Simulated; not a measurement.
P started on a B site in zincblende BP, 64 atoms, charge −2

Theory: DFT, PBEsol, PAW, plane waves.

Command:

```sh
dft run in.yaml --threads 7 --pin off --max-ram 13300MiB --runs-dir r --events-out ev --progress --plain
```

The input less its lattice and atoms (starting moments on atoms near the defect: 2 μB in all):

```yaml
crystal:
  symmetry: { detect: false }
kpoints:
  mp_grid: { grid: [1, 1, 1], shift: [0.25, 0.25, 0.25] }
hamiltonian:
  xc: pbesol
total_charge: -2
magnetization:
  spin_polarized: true
scf:
  occupations: { method: fermi_dirac, width: 0.01 }
relax:
  f_tol: 0.03
  max_steps: 80
  escape_saddle: false
  adjacent_minimum: "off"
output:
  forces: true
  eigenvalues: true
  populations: true
  charged_corrections: { epsilon: 11 }
```

Start:

```
B P
1.0
     9.04038    0.00000    0.00000
     0.00000    9.04038    0.00000
     0.00000    0.00000    9.04038
B P
31 33
Direct
  0.00100 0.99842 0.00055
  0.99897 0.00267 0.49806
  0.00227 0.50559 0.00165
  0.00131 0.49869 0.49991
  0.50210 0.00105 0.00151
  0.50193 0.99980 0.50311
  0.50299 0.49676 0.00007
  0.24914 0.24985 0.99977
  0.25193 0.25278 0.49773
  0.25086 0.75046 0.00146
  0.24831 0.75065 0.50266
  0.74833 0.24735 0.99829
  0.75126 0.25399 0.49595
  0.75242 0.74600 0.00349
  0.75235 0.74835 0.50302
  0.25182 0.99844 0.25030
  0.25393 0.99975 0.74571
  0.24866 0.49733 0.25052
  0.25001 0.50150 0.75116
  0.74918 0.00404 0.24678
  0.74937 0.00299 0.74850
  0.74895 0.49732 0.25237
  0.75055 0.49929 0.75039
  0.99836 0.24342 0.24919
  0.99845 0.24877 0.75166
  0.00573 0.74736 0.24853
  0.99796 0.75091 0.75085
  0.49709 0.24970 0.24832
  0.49763 0.24942 0.75320
  0.50151 0.75011 0.25104
  0.49701 0.74968 0.75043
  0.50398 0.49951 0.50049
  0.12544 0.12718 0.12513
  0.12552 0.12360 0.62779
  0.12801 0.62755 0.12424
  0.12722 0.62067 0.62534
  0.62715 0.12320 0.11642
  0.62338 0.12638 0.62810
  0.62281 0.62235 0.12708
  0.62465 0.62621 0.62436
  0.37099 0.37672 0.12846
  0.37506 0.37163 0.62583
  0.37393 0.87586 0.12672
  0.37885 0.87660 0.62515
  0.87599 0.37474 0.12703
  0.87486 0.37454 0.62517
  0.87885 0.87680 0.12359
  0.87804 0.87682 0.62794
  0.37489 0.12325 0.37410
  0.37617 0.13206 0.87438
  0.37419 0.62768 0.37631
  0.37612 0.62337 0.87969
  0.87896 0.12448 0.37256
  0.87616 0.12462 0.87655
  0.87153 0.62477 0.37686
  0.87595 0.62621 0.86935
  0.12783 0.37694 0.37442
  0.12293 0.37325 0.87392
  0.12526 0.87755 0.37062
  0.12600 0.87221 0.87860
  0.62357 0.37604 0.37147
  0.62797 0.37649 0.87480
  0.62171 0.87395 0.37131
  0.62509 0.87268 0.87373
```

Steps:

| step | energy less the first (eV) | largest force component (eV/Å) |
| --- | --- | --- |
| start | 0.000 | 3.864 |
| 1 | -2.503 | 1.018 |
| 2 | -2.771 | 0.792 |
| 3 | -2.930 | 0.093 |
| 4 | -2.932 | 0.028 |

A structure on the way, about -2.77 eV from the start:

```
B P
1.0
     9.04038    0.00000    0.00000
     0.00000    9.04038    0.00000
     0.00000    0.00000    9.04038
B P
31 33
Cartesian
  0.0040 0.0004 9.0392
  9.0355 9.0321 4.5087
  9.0369 4.5068 9.0304
  0.0119 4.5204 4.5171
  4.5100 9.0338 9.0308
  4.5225 0.0051 4.5170
  4.5260 4.5192 0.0023
  2.2654 2.2612 0.0092
  2.2446 2.2388 4.5144
  2.2546 6.7811 9.0322
  2.2296 6.8229 4.5202
  6.7870 2.2553 9.0330
  6.8288 2.2235 4.5198
  6.7776 6.7751 9.0283
  6.7767 6.7747 4.4909
  2.2618 0.0092 2.2561
  2.2614 9.0347 6.7791
  2.2472 4.5145 2.2402
  2.2209 4.5241 6.8306
  6.7855 9.0349 2.2481
  6.7774 9.0333 6.7743
  6.8252 4.5246 2.2229
  6.7824 4.4915 6.7696
  0.0129 2.2624 2.2578
  9.0390 2.2512 6.7785
  9.0392 6.7826 2.2508
  9.0390 6.7733 6.7718
  4.5165 2.2456 2.2442
  4.5330 2.2196 6.8247
  4.5240 6.8288 2.2151
  4.4951 6.7651 6.7670
  4.3656 4.3949 4.4130
  1.1482 1.1369 1.1452
  1.1326 1.1263 5.6615
  1.1357 5.6644 1.1261
  1.1507 5.6641 5.6637
  5.6691 1.1310 1.1366
  5.6711 1.1496 5.6620
  5.6721 5.6634 1.1461
  5.7228 5.6919 5.6999
  3.4157 3.4045 1.1480
  3.2432 3.2479 5.8927
  3.4027 7.9380 1.1236
  3.4009 7.9246 5.6535
  7.9387 3.3909 1.1224
  7.9390 3.3930 5.6582
  7.9206 7.9146 1.1388
  7.9145 7.9152 5.6538
  3.4138 1.1514 3.4116
  3.3990 1.1157 7.9370
  3.2645 5.8694 3.2482
  3.3996 5.6590 7.9292
  7.9366 1.1231 3.3969
  7.9192 1.1334 7.9176
  7.9406 5.6560 3.3927
  7.9185 5.6549 7.9198
  1.1552 3.4026 3.4040
  1.1262 3.3920 7.9432
  1.1277 7.9349 3.3986
  1.1377 7.9169 7.9107
  5.8618 3.2830 3.2887
  5.6636 3.3892 7.9268
  5.6661 7.9267 3.3970
  5.6629 7.9126 7.9144
```

End:

```
B P
1.0
     9.04038    0.00000    0.00000
     0.00000    9.04038    0.00000
     0.00000    0.00000    9.04038
B P
31 33
Direct
  0.00070 0.00018 0.00022
  0.99965 0.99921 0.49895
  0.99966 0.49883 0.99933
  0.00090 0.50014 0.50023
  0.49931 0.99921 0.99934
  0.50064 0.00034 0.50022
  0.50063 0.50013 0.00041
  0.25056 0.25005 0.00094
  0.24796 0.24750 0.49987
  0.24991 0.75005 0.00001
  0.24667 0.75414 0.50035
  0.75060 0.24942 0.00002
  0.75467 0.24623 0.50033
  0.75016 0.74961 0.99948
  0.75092 0.75033 0.49726
  0.25057 0.00095 0.25019
  0.24989 0.99987 0.75009
  0.24796 0.49972 0.24755
  0.24655 0.50034 0.75430
  0.75063 0.99994 0.24948
  0.75014 0.99950 0.74963
  0.75472 0.50033 0.24624
  0.75093 0.49713 0.75047
  0.00154 0.25005 0.25016
  0.00036 0.24942 0.75013
  0.00042 0.75006 0.24950
  0.00004 0.74958 0.74965
  0.50021 0.24755 0.24763
  0.50088 0.24600 0.75437
  0.50090 0.75427 0.24612
  0.49766 0.75037 0.75044
  0.49311 0.49280 0.49303
  0.12659 0.12607 0.12614
  0.12453 0.12405 0.62590
  0.12454 0.62581 0.12416
  0.12653 0.62583 0.62589
  0.62634 0.12412 0.12418
  0.62638 0.12598 0.62591
  0.62641 0.62587 0.12599
  0.63357 0.63295 0.63306
  0.37691 0.37649 0.12640
  0.36079 0.36012 0.64529
  0.37567 0.87730 0.12423
  0.37548 0.87648 0.62528
  0.87782 0.37520 0.12431
  0.87698 0.37503 0.62526
  0.87603 0.87551 0.12534
  0.87608 0.87552 0.62531
  0.37694 0.12637 0.37661
  0.37570 0.12409 0.87734
  0.36111 0.64484 0.36036
  0.37545 0.62519 0.87655
  0.87783 0.12419 0.37524
  0.87599 0.12532 0.87556
  0.87700 0.62519 0.37512
  0.87611 0.62519 0.87557
  0.12692 0.37653 0.37661
  0.12457 0.37521 0.87735
  0.12463 0.87730 0.37527
  0.12583 0.87545 0.87556
  0.64502 0.36083 0.36071
  0.62576 0.37499 0.87657
  0.62576 0.87649 0.37506
  0.62570 0.87558 0.87558
```

Self-consistency was reached.

Time: 47 s of wall time on 7 threads of a Neoverse-V2 processor, on a host shared with other runs; peak host memory 1.9 GiB.

Problem. How much energy did the relaxation gain, and which atom moved most?

Solution. 2.93 eV in 4 steps, from a start with small random displacements; atom 61 (P) moved 0.26 Å, the median atom 0.04 Å (drift of the whole cell removed).

The moment started at 2 μB and ended at 2.0 μB; no other spin state is shown. The one k point has no symmetry partners, which can distort the end along one axis.
